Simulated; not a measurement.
**Two states of Cs$_{2}$RuCl$_{6}$**

```xyz
9
Lattice="0.0000 5.3537 5.3537 5.3537 0.0000 5.3537 5.3537 5.3537 0.0000" Properties=species:S:1:pos:R:3 pbc="T T T"
Ru    0.0000    0.0000    0.0000
Cs    2.6768    2.6768    2.6768
Cs    8.0305    8.0305    8.0305
Cl    2.3823    5.3537    5.3537
Cl    8.3250    5.3537    5.3537
Cl    5.3537    2.3823    5.3537
Cl    5.3537    8.3250    5.3537
Cl    5.3537    5.3537    2.3823
Cl    5.3537    5.3537    8.3250
```

Level: PBE, with U_eff = 2.51 eV on Ru d (all-electron-ortho-atomic projectors); 420 eV; 4×4×4 Γ-centred mesh; gaussian occupations (width 0.0272 eV); the program, fixed geometry.

State A: no moments (no spin polarisation). State B: Ru1 up (collinear spin).

**Question.** Which state is lower, and how do they differ?

**Answer.** State B is lower by 101.3 meV an atom at zero smearing.

```tsv
state	free energy (meV/atom)	largest moment in a small sphere (μB)	net moment (μB/cell)	gap on mesh (eV)	pressure (GPa)	largest force (eV/Å)
A	101.3	0.00	0.00	0.20	-1.1	0.31
B	0.0	1.45	2.00	1.00	-0.8	0.29
```

Origin: a known structure type with other elements, at an estimated volume, so it need not be a known compound. Caveats: the state breaks the symmetry of the cell.

Of two timed runs behind this (inputs of 9 atoms), the shorter needed 68 s of wall time and the longer 2.6 min, on 2 threads (processor not recorded). The program was a development build.
